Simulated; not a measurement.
The elements of this relaxed trial crystal are hidden behind letters.

```
lattice vectors (Å)
   4.3841   -4.4651    0.0000
   4.3841    4.4651    0.0000
   0.0000    0.0000    5.1333
fractional positions
X 0.5000 0.5000 0.0000
Z 0.0000 0.0000 0.5000
Z 0.0000 0.5000 0.2493
Z 0.5000 0.0000 0.7507
Q 0.8356 0.8356 0.0000
Q 0.3277 0.3277 0.5000
Q 0.6724 0.1622 0.2559
Q 0.1622 0.6724 0.7441
Q 0.3276 0.8378 0.2559
Q 0.8378 0.3276 0.7441
Q 0.1644 0.1644 0.0000
Q 0.6723 0.6723 0.5000
```

Computed with an electronic-structure code, DFT PBE, scalar-relativistic, plane waves, PAW. Cutoff 420 eV, Γ-centred 6×6×8 mesh (12-atom cell), Gaussian smearing of 0.10 eV, no spin polarisation.

| Property | Result |
| --- | --- |
| Space group | C222 (No. 21) |
| Conventional cell | a = 8.768 Å, b = 8.930 Å, c = 5.133 Å |
| Volume per atom | 16.75 Å³ |
| Density | 6.74 g/cm³ |
| Energy over the elements | −0.45 eV/atom |
| Gap on the 6×6×8 mesh of the 12-atom cell | 0 eV (a metal) |

Energies are uncorrected and count from the elements' standard states at the same level.

Question: X is a d-block element of period 5, Z is a d-block element of period 4 and Q is a p-block element of period 4. Which elements are they?

Answer: X = Zr, Z = Ti, Q = Ge, so the formula is ZrTi3Ge8. Density times volume gives a mean mass of 6.74 × 16.75/1.6605 = 68.0 u per atom, and this set has 68.0 u. Zr is surrounded by 4 Ge at 2.73 Å, 6 Ge at 2.94–2.98 Å and 4 Ti at 3.38 Å; around Ti on a site of symmetry 222 lie 4 Ge at 2.62 Å, 6 Ge at 2.87–2.94 Å and 4 Ti at 3.38 Å; Ge on a site of symmetry 2 is surrounded by 2 Ge at 2.65 Å, 2 Ti at 2.68 Å, 3 Ge at 2.88–2.94 Å, 1 Zr at 2.94 Å, 2 Ti at 2.94 Å and 4 Ge at 3.35–3.44 Å; 3 more sites not described. Other sets within the hints have nearly the same mass, so mass alone doesn't settle it; this one was computed.

A structure relaxed within its symmetry needn't be a true minimum.

Wall times with 12 atoms in the input, where recorded: PBE single point (2 runs), 9.1 to 45 s each; PBE cell relaxation, 97 s. They ran on 4 threads of Arm Neoverse V2. Launch command: `dft run input.yaml --threads 4 --pin off --max-ram 8192MiB --backend cpu --events-out ev --progress --plain --runs-dir out`. This isn't a like-for-like benchmark. The hosts were shared with other jobs. The program was a development build.
